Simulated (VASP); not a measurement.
# GaN: G0W0 on PBE, by tags set and frequency points

GaN, F-43m (no. 216), 2 atoms in the cell. PBE, GW; PAW potentials Ga_d_GW, N_GW (PBE set).

| Tags set | Frequency points | Quasiparticle gap on the mesh (eV) | Gap of the starting point on the mesh (eV) | Quasiparticle gap at the zone centre (eV) | Starting gap at the zone centre (eV) | Correction of the gap between the band edges on the mesh (eV) | Time (s) |
|---|---|---|---|---|---|---|---|
| NOMEGA = 48, OMEGAMAX left out | 48 | 2.78 | 1.71 | 2.78 | 1.71 | 1.07 | 21 |
| NOMEGA = 48, OMEGAMAX = 30 | 48 | 2.86 | 1.71 | 2.86 | 1.71 | 1.15 | 21 |
| NOMEGA = 96, OMEGAMAX left out | 96 | 2.74 | 1.71 | 2.74 | 1.71 | 1.03 | 22 |
| NOMEGA = 96, OMEGAMAX = 30 | 96 | 2.77 | 1.71 | 2.77 | 1.71 | 1.06 | 22 |
| NOMEGA = 96, OMEGAMAX = 20 | 96 | 2.75 | 1.71 | 2.75 | 1.71 | 1.04 | 22 |
| NOMEGA = 96, OMEGAMAX = 60 | 96 | 2.85 | 1.71 | 2.85 | 1.71 | 1.15 | 22 |
| NOMEGA = 200, OMEGAMAX left out | 200 | 2.75 | 1.71 | 2.75 | 1.71 | 1.04 | 23 |
| NOMEGA = 200, OMEGAMAX = 30 | 200 | 2.73 | 1.71 | 2.73 | 1.71 | 1.02 | 23 |

Limits: the gaps are those between levels on the mesh, so a band edge that lies off it isn't seen.

## Input of the first row

INCAR.step1:
```
SYSTEM = GaN
  PREC = Accurate
  ENCUT = 500
  ISMEAR = 0
  SIGMA = 0.05
  LASPH = .TRUE.
  LREAL = .FALSE.
  GGA = PE
  ALGO = Normal
  EDIFF = 1E-8
  NELM = 150
  LWAVE = .TRUE.
  LCHARG = .FALSE.
  KPAR = 4
```

INCAR.step2, as INCAR.step1 but for:
```
- ALGO = Normal
- NELM = 150
+ ALGO = Exact
+ NELM = 1
+ ISTART = 1
+ NBANDS = 112
+ LOPTICS = .TRUE.
```

INCAR.step3:
```
SYSTEM = GaN
  PREC = Accurate
  ENCUT = 500
  ISMEAR = 0
  SIGMA = 0.05
  LASPH = .TRUE.
  LREAL = .FALSE.
  GGA = PE
  ALGO = EVGW0
  NBANDS = 112
  NBANDSGW = 13
  ENCUTGW = 160
  NOMEGA = 48
  PRECFOCK = Fast
  ISTART = 1
  LWAVE = .FALSE.
  LCHARG = .FALSE.
  NELMGW = 1
  KPAR = 4
```

KPOINTS:
```
k-points
0
Gamma
  4 4 4
```

POSCAR:
```
GaN
1.0
    0.0000000000      2.2535006075      2.2535006075
    2.2535006075      0.0000000000      2.2535006075
    2.2535006075      2.2535006075      0.0000000000
Ga N
1 1
Direct
    0.0000000000      0.0000000000      0.0000000000
    0.2500000000      0.2500000000      0.2500000000
```

Commands (each step's output is kept before the next begins):
```
cat potpaw_PBE.64/Ga_d_GW/POTCAR potpaw_PBE.64/N_GW/POTCAR > POTCAR
cp INCAR.step1 INCAR
mpirun -np 4 vasp_std > vasp.out
cp INCAR.step2 INCAR
mpirun -np 4 vasp_std > vasp.out
cp INCAR.step3 INCAR
mpirun -np 4 vasp_std > vasp.out
```

Changes of the last row against the first:
```
(step 3)
- NOMEGA = 48
+ NOMEGA = 200
+ OMEGAMAX = 30
```

VASP 6.6.1 took 21 s on 4 cores (AMD EPYC 7R13 (Zen 3)), a shared host.
